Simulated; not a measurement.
# Sc: energy change per atom and pressure against volume scale

Results calculated with an electronic-structure code, not measured. Plane-wave DFT, scalar-relativistic PAW made under PBE with cores redone for the functional, no dispersion; the given relaxed cell is scaled uniformly, energy at zero smearing counts from the unscaled cell, pressure at the given Fermi-Dirac smearing is positive in compression.

The cell before it is scaled or strained (space group Im-3m, No. 229):
```
Sc
1.0
     -1.8405     1.8405     1.8405
      1.8405    -1.8405     1.8405
      1.8405     1.8405    -1.8405
Sc
1
Direct
  0.00000 0.00000 0.00000
```

Settings of every row: spin polarised no; functional PBE; wave cutoff 420 eV; smearing width 0.1 eV; k mesh 14x14x14.

Atom starting moment: 0 on all atoms.

Limits: the cell comes from a prototype or a list of computed structures and needn't be the stable phase.

```csv
row,volume scale,V (Å³/atom),energy change per atom (meV),pressure (GPa)
1,0.88,21.946,67.02,8.25
2,0.92,22.943,27.23,5.03
3,0.96,23.941,5.84,2.31
4,1.04,25.936,7.28,-1.92
5,1.08,26.933,?,?
6,1.12,27.931,53.27,-4.93
```

Question: what energy change per atom and pressure should row 5 give?

Worked fit of energy change per atom. Take u = (V_r/V)^(2/3) − 1 with V_r = 23.941 Å³ an atom, which is twice the finite (Eulerian) strain; such expansions in the strain, on which the Birch-Murnaghan equation of state is built, carry the rest volume and the bulk modulus. The shown rows have u = 0.05972, 0.02879, 0, -0.05196, -0.09766. Least squares give energy change per atom = 5.603 + 457.43 × u + 9654.5 × u² meV; a straight line predicts inner rows, each left out in turn, worse (root mean square 28 against 0.81 meV). The rows lie off it by -0.33, 0.46, 0.24, -0.62, 0.26 (root mean square 0.41 meV). The withheld row has u = -0.0755, so the fit gives 5.603 + 457.43 × (-0.0755) + 9654.5 × (-0.0755)² = 26.10 meV.

The calculation gave 25.62 meV. The fit lies 0.48 meV (1.9 % of the value, 0.78 % of the column's range) above it; its largest miss of a shown row is 0.62 meV.

Worked fit of pressure. Take u = (V_r/V)^(2/3) − 1 with V_r = 23.941 Å³ an atom, which is twice the finite (Eulerian) strain; such expansions in the strain, on which the Birch-Murnaghan equation of state is built, carry the rest volume and the bulk modulus. The shown rows have u = 0.05972, 0.02879, 0, -0.05196, -0.09766. Least squares give pressure = 2.311 + 89.83 × u + 160.7 × u² GPa; a straight line predicts inner rows, each left out in turn, worse (root mean square 0.46 against 0.003 GPa). All shown rows lie on it to the printed digit. The pressure vanishes at u = -0.0270, or V = 24.95 Å³ an atom, and there the bulk modulus at fixed shape and fractions is B = −V dP/dV = (2/3)(1 + u) dP/du = 52.6 GPa. The withheld row has u = -0.0755, so the fit gives 2.311 + 89.83 × (-0.0755) + 160.7 × (-0.0755)² = -3.56 GPa.

The calculation gave -3.56 GPa. The fit meets it to the printed digit.

Cost: 7 timed runs behind this (PBE equation of state) took 1.6 to 3 s of wall time each (median 2.4 s), on one thread (processor not recorded). The program was a development build.
